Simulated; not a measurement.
## Sr in place of Mg: Mg3O2 and Sr3O2

Method: DFT PBE, scalar-relativistic, plane waves, PAW. All cells share a 420 eV cutoff and Γ-centred k meshes spaced at most about 0.3 Å⁻¹ (about 0.25 or finer for metals, 2π included). No spin polarisation.

Energies over the elements count from the elements' standard structures at the same level (O₂ as a molecule), with no fitted energy shifts.

Mg3O2 in the anti-corundum type (R-3c (No. 167); invented) has a = 5.271 Å, c = 15.629 Å, 12.54 Å³/atom, shortest distance 2.18 Å (Mg–O), formation energy -1.71 eV/atom, a gap of 0.44 eV on its mesh:

```cif
data_structure
_symmetry_space_group_name_H-M 'P 1'
_symmetry_Int_Tables_number 1
_cell_length_a 6.0335
_cell_length_b 6.0335
_cell_length_c 6.0335
_cell_angle_alpha 51.805
_cell_angle_beta 51.805
_cell_angle_gamma 51.805
_cell_volume 125.37
loop_
_atom_site_label
_atom_site_type_symbol
_atom_site_fract_x
_atom_site_fract_y
_atom_site_fract_z
_atom_site_occupancy
Mg1 Mg 0.07747 0.42253 0.75000 1
Mg2 Mg 0.75000 0.07747 0.42253 1
Mg3 Mg 0.42253 0.75000 0.07747 1
Mg4 Mg 0.92253 0.57747 0.25000 1
Mg5 Mg 0.25000 0.92253 0.57747 1
Mg6 Mg 0.57747 0.25000 0.92253 1
O1 O 0.83599 0.83599 0.83599 1
O2 O 0.66401 0.66401 0.66401 1
O3 O 0.16401 0.16401 0.16401 1
O4 O 0.33599 0.33599 0.33599 1
```

Q: Predict cell, gap and energy of Sr3O2 in the same type.

A: Sr3O2 (invented) has a = 6.412 Å, c = 18.983 Å, 22.53 Å³/atom, shortest distance 2.61 Å (Sr–O), formation energy -1.94 eV/atom, no gap on its mesh. The volume per atom changes by +79.7 % and the formation energy by -0.23 eV/atom (from unrounded values). The gap closes. The covalent radius goes from 1.41 Å (Mg) to 1.95 Å (Sr), a change of +0.54 Å, and the nearest contact of that site goes from 2.18 Å (Mg–O) to 2.61 Å (Sr–O); the electronegativity goes from 1.31 to 0.95. The lowest form of Mg3O2 computed here is another, anti-tetradymite type, R-3m (invented), 297 meV/atom lower.

Space group R-3c:H (No. 167). a = 6.412 Å, b = 6.412 Å, c = 18.983 Å, α = 90.00°, β = 90.00°, γ = 120.00°
| atom | site | symmetry | x | y | z |
| --- | --- | --- | --- | --- | --- |
| Sr | 18e | .2 | 0.9863 | 0.3333 | 0.0833 |
| O | 12c | 3. | 0.6667 | 0.3333 | 0.1686 |

Kohn–Sham gaps at this level usually fall short of measured ones. A magnetic state wasn't ruled out in cells without spin, among them Sr3O2 R-3c. A cell with a lower form of its own composition isn't stable at this level. Some candidate types were left out of the draw beforehand, so a known form may be missing.
